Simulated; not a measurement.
## Te started on an As site in zincblende GaAs, 64 atoms, charge −1

All numbers come from an electronic-structure code (PAW, plane waves, no spin–orbit coupling) at the single k point (¼, ¼, ¼) without its symmetry partners. The atoms were relaxed with PBEsol in a fixed cell; other functionals are single points on those atoms unless said otherwise. The valence top and gap of the host come from its small cell on a dense mesh, with the band extrema sought between the mesh points, lined up by the mean potential, PBEsol gap 0.42 eV, r²SCAN gap 0.99 eV. The charge correction uses an assumed dielectric constant of 12.9.

Cell: a = 11.320 Å, b = 11.320 Å, c = 11.320 Å, α = 90.00°, β = 90.00°, γ = 90.00°.

Nearest atoms after relaxation, from the placed atom (for vacancies from the middle of the vacant sites): Ga at 2.67 Å, Ga at 2.67 Å, Ga at 2.67 Å, Ga at 2.69 Å.

Chemical potentials μ are those of reference phases of the elements at zero temperature by the same functional (the usual solids, diamond for C, grey Sn, and the molecules H2, N2, O2, F2, Cl2, Br2 and S8).

| functional | E(defect) − E(host) − Σ nμ + q·E_VBM (eV) | monopole (eV) | alignment (eV) | formation energy at E_F = VBM (eV) | moment (μB) | wall time, shared host |
| --- | --- | --- | --- | --- | --- | --- |
| PBEsol | 2.01 | 0.14 | -0.12 | 2.03 | 0 (no spin) | 4.9 s on NVIDIA GB200 (relaxation) |
| r²SCAN | 2.88 | 0.14 | -0.13 | 2.89 | 0 (no spin) | 6.2 s on NVIDIA GB200 |

Q: How does the monopole term follow by hand for this cubic cell?

A: q²·α·e²/(4πε₀)/(2εL) with the Madelung constant α = 2.837 and e²/4πε₀ = 14.40 eV·Å: 1 × 2.837 × 14.40 / (2 × 12.9 × 11.320) = 0.14 eV.

The charge may sit partly in a band of the host, at the cell's one k point and not at the band edge; then the formation energy is too high and the charge correction doesn't apply as it stands.

All elements are taken at their own reference at once; growth conditions shift these energies, within the limits that competing phases set.

One k point and a cell of this size can leave errors of several tenths of an eV in such numbers.
